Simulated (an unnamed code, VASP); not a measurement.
**BN: VASP beside the unnamed code**

```xyz
2
Lattice="0.0000 2.1544 2.1544 2.1544 0.0000 2.1544 2.1544 2.1544 0.0000" Properties=species:S:1:pos:R:3 pbc="T T T"
B     0.0000    0.0000    0.0000
N     2.1544    2.1544    2.1544
```

Alike in both runs: task relaxation of cell and atoms; functional PBE; k mesh 16 × 16 × 16; occupations fermi-dirac, width 0.05 eV; no spin polarisation.

```csv
,VASP,unnamed code
version,VASP 6.6.1,unnamed code
potentials or method,"VASP PAW PBE potentials, release 64 (B, N)","PAW with the unnamed code's default frozen-core files, scalar-relativistic"
plane-wave cutoff (eV),600,420
valence electrons in the cell,8,8
```

```tsv
	VASP	unnamed code	unnamed code less VASP
relaxed volume (Å³/atom)	5.38	5.38	-0.005
relaxed cell length with the largest relative difference (Å)	2.478	2.477	-0.0007
energy change over the relaxation (meV/atom)	-1563	-1557	+6.0
```

Caveats: the volume moved by over 15 % (VASP). A k mesh can miss the band edges.

Cost of the runs:

|  | VASP | unnamed code |
| --- | --- | --- |
| wall time | not given | 8.1 s |
| run on | 1 core | 1 thread |
| processor | Intel Xeon Platinum 8488C (Sapphire Rapids) | Intel Xeon 6975P-C (Granite Rapids) |
| launch command | `mpirun -np 1 vasp_std > vasp.out` | `dft run input.yaml --threads 1 --pin off --max-ram 3584MiB --backend cpu --events-out ev --progress --plain --runs-dir out` |

Each time is that of a single run on a host shared with other jobs, which can slow it. The unnamed code's time covers its whole relaxation, of 9 steps. The unnamed code was a development build. These times show the scale of the cost.
